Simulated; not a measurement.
CuI (zincblende), relaxed with r2SCAN in a PAW code. It is cubic, F-43m (No. 216); a = 6.024 Å in the conventional setting, 27.33 Å³ an atom. Around Cu lie 4 I at 2.61 Å; around I lie 4 Cu at 2.61 Å.

The axes x, y and z are those of this cell:
```
CELL_PARAMETERS angstrom
0.00000 3.01203 3.01203
3.01203 0.00000 3.01203
3.01203 3.01203 0.00000
ATOMIC_POSITIONS crystal
Cu 0.00000 0.00000 0.00000
I 0.25000 0.25000 0.25000
```

Unstrained: PBE gives a direct gap of 1.173 eV at Γ. r2SCAN gives a direct gap of 1.667 eV at Γ. With HSE06 the gap is 2.670 eV and direct, at Γ. Meshes: PBE 8×8×8, r2SCAN 8×8×8, HSE06 6×6×6. Strains are changes of length per length. After each strain the atoms were relaxed again with r2SCAN within the symmetry that the strain leaves, so tilts or polar shifts that break it weren't tested; points keep the names that they have in the unstrained zone. (Simulation; spin polarisation is off.)

(1) Apply uniaxial -3.39 % along x, other directions held. How far does the gap move, against the unstrained cell?

(2) Apply uniaxial +2.87 % along [111], other directions held. How far does the gap move, against the unstrained cell?

Results:

(1) PBE: the gap goes from 1.173 to 1.231 eV (+0.058 eV); with r2SCAN the top three valence levels at Γ, degenerate before, become 1+2 from the top over 58 meV. r2SCAN: the gap goes from 1.667 to 1.734 eV (+0.067 eV). HSE06: the gap goes from 2.670 to 2.700 eV (+0.030 eV). The r2SCAN energy rises by 5.6 meV an atom.

(2) PBE: the gap goes from 1.173 to 1.078 eV (-0.095 eV); with r2SCAN the top three valence levels at Γ, degenerate before, become 2+1 from the top over 41 meV. r2SCAN: the gap goes from 1.667 to 1.564 eV (-0.103 eV). HSE06: the gap goes from 2.670 to 2.585 eV (-0.085 eV). The r2SCAN energy rises by 5.1 meV an atom.

Spin-orbit coupling is left out, which matters wherever the heavy atoms make up the band edges.

The meshes of the hybrids are coarse, so their gaps aren't converged to the digits shown.

The splittings at Γ are without spin-orbit coupling, which regroups them where it is of like size or larger.

Wall times with 2 atoms in the input: PBE single point (3 runs), 5.2 to 5.8 s each; r2SCAN single point (3 runs), 10 to 14 s each; HSE06 single point (3 runs), 2.1 to 4.4 min each. They ran on 2 to 4 threads (processor not recorded). Launch command of the longest: `dft run input.yaml --threads 2 --pin off --max-ram 2211MiB --backend cpu --events-out ev --progress --plain --runs-dir out`. The times give a sense of scale, and aren't a controlled comparison. The program was a development build.
